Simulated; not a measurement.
**CdI2, relaxed**

Aim: in CdI2, a borrowed structure type, volume estimated, relax cell and atoms at 5 GPa, then read levels, charges and fields where it ends.

All numbers below are computed with an electronic-structure code (DFT, r2SCAN, no spin polarisation, plane waves, PAW).

## (1) The cell

The structure is trigonal, space group P-3m1 (No. 164). Conventional cell: a = 4.268 Å, b = 4.268 Å, c = 6.997 Å, α = 90.00°, β = 90.00°, γ = 120.00°. Cd (site symmetry -3m) is surrounded by 6 I at 3.02 Å. Around I (site symmetry 3m) lie 3 Cd at 3.02 Å.

The coordinates stand in the input below.

The first density is read from a saved solution for the starting cell.

## (2) Relaxing

File input.yaml:

```yaml
crystal:
  lattice:
    - [4.268023, 0.0, 0.0]
    - [-2.134011, 3.69622, 0.0]
    - [0.0, 0.0, 6.997095]
  atoms:
    - { symbol: Cd, position: [0.0, 0.0, 0.0] }
    - { symbol: I, position: [0.33333, 0.66667, 0.25] }
    - { symbol: I, position: [0.66667, 0.33333, 0.75] }
  symmetry: { tolerance: 0.0003 }
kpoints:
  mp_grid: { grid: [6, 6, 4], shift: [0, 0, 0] }
magnetization:
  spin_polarized: false
scf:
  occupations: { method: cold, width: 0.1167 }
  lower_state_search: "off"
hamiltonian:
  pseudopotentials: { kind: paw }
  xc: r2scan
basis:
  ecutwfc: 500
  fft_grid_basis: typed
relax:
  max_steps: 40
  cell: { p_target: 5.0 }
output:
  forces: true
  stress: true
  eigenvalues: true
  bader: true
  populations: true
  elf: true
  write_potential: true
  volumetric_format: npy
  dos:
    e_range: [-12, 8]
    de: 0.05
    projected: { site_lists: { Cd: [Cd], I: [I] } }
  write_density: true
checkpoint:
  read: saved_state
```

Run with:

```console
dft run input.yaml --threads 2 --pin off --max-ram 2560MiB --backend cpu --events-out ev --progress --plain --runs-dir out
```

What does the calculation give? Wanted: moves; largest move; cell; volume; pressure at the end; gap; least direct gap; Bader charges.

As calculated:

| quantity | value |
| --- | --- |
| moves | 5 |
| largest move | 0.11 Å (I) |
| space group (0.01 Å), before / after | P-3m1 / P-3m1 |
| cell | a = 4.107 Å, b = 4.107 Å, c = 6.463 Å, α = 90.00°, β = 90.00°, γ = 120.00° |
| volume | 31.47 Å³/atom (-14.5 %) |
| pressure at the end | 4.98 GPa |
| gap (mesh) | 2.72 eV, indirect |
| least direct gap | 3.26 eV |
| Bader charges | Cd +0.88, I -0.44 e |

**Reading.** The volume shrank by 14.5 %, and the largest move of an atom is 0.11 Å apart from the change of the cell. With 12 symmetry operations imposed, the end may be a saddle point towards distortions that break them. The levels show a gap of 2.72 eV, with the least direct gap at 3.26 eV; within 0.7 eV of the edges the states project mainly on I p (96 %) below and Cd s (53 %) and I p (33 %) above. The run has no spin-orbit coupling, which matters for the gap with elements this heavy. By Bader's partition Cd gives up most (+0.88 e) and I takes most (-0.44 e).

The gaps are Kohn-Sham values of a semilocal functional, not quasiparticle or optical gaps. Such gaps usually fall short of the measured ones; spin-orbit coupling, left out here, narrows gaps with I, so the two errors partly cancel.

The run behind this (3 atoms in its input) took 54 s of wall time on 2 threads of Arm Neoverse V2, with a peak memory of 0.69 GiB. The host was shared, and the program was a development build.
